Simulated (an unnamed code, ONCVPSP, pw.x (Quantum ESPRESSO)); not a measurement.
**Equation-of-state test of one ONCV potential (O (Z = 8))**

oxygen, optimised norm-conserving Vanderbilt (ONCV), made with ONCVPSP 4.0.1.1 (patched build) (PBE, scalar-relativistic). Core [He], reference 2s2 2p4. Waves: 2s: rc 0.80 bohr, ncon 3, nbas 7, qcut 10.3 1/bohr, 2 projectors, debl 0.4 Ha; 2p: rc 1.60 bohr, ncon 4, nbas 8, qcut 10.6 1/bohr, 2 projectors, debl 0.4 Ha. Local part: polynomial inside 0.60 bohr (lpopt 5, dvloc0 6 Ha). Core correction: Teter function, fcfact 3.5, rcfact 1.6.

In the s channel the program set the typed energies aside and used -0.881, 0.250 Ha.

Atomic tests: cutoffs needed: 41 Ha and 51 Ha (the cutoffs (Ha) at which the residual kinetic energy of the hardest occupied pseudo-wave falls to 1 and 0.1 mHa per electron); ghost test: no bound ghost flagged; no localised positive-energy state flagged; largest excitation error: +732 meV (all-electron minus pseudo) for 2s2 2p1, out of 4 test configurations.

Crystal test: fcc O in pw.x 7.5, no spin, 18³ k-points, Fermi–Dirac smearing 0.01 Ry, cutoffs 120/480 Ry. The reference is all-electron LAPW (unnamed code) with the same functional, mesh and smearing; V0 and B0 come from Birch–Murnaghan fits to the pressures at five volumes. Errors are pseudo minus all-electron; Δ is the rms difference of the E(V) curves that follow from these fits, minima aligned, over ±6 % about the mean V0. Mesh and smearing are coarse, so the numbers serve the comparison and aren't converged zero-temperature values; the lattice is a test structure that the element need not adopt. Spin polarisation is left out.

All-electron: a0 = 3.181 Å (V0 = 8.05 Å³/atom), B0 = 135.7 GPa.

Question: How far does the potential miss the all-electron equation of state?

Answer: mean pressure error (GPa): -0.03; a0 (Å): 3.181; a0 error (%): -0.01; B0 error (%): +0.0; Δ (meV/atom): 0.1.

```tsv
V (Å³/atom)	P all-electron (GPa)	P pseudo (GPa)
7.639	8.07	8.03
7.840	3.82	3.78
8.041	0.14	0.11
8.242	-3.03	-3.05
8.443	-5.77	-5.80
```

Question: At the middle volume, how do free energy and pressure move when the wave cutoff is lowered (ecutrho kept at four times it)?

Answer:

| cutoff (Ry) | shift of F (meV/atom) | shift of P (GPa) |
| --- | --- | --- |
| 54 | +1056.2 | -76.37 |
| 72 | +164.2 | -16.83 |
| 96 | +8.9 | -1.66 |

The run at the middle volume (195 k-points, 6 iterations) took about 12 s on one core of a shared host (Intel(R) Xeon(R) 6975P-C, 192 threads, 1512 GiB, load 37).
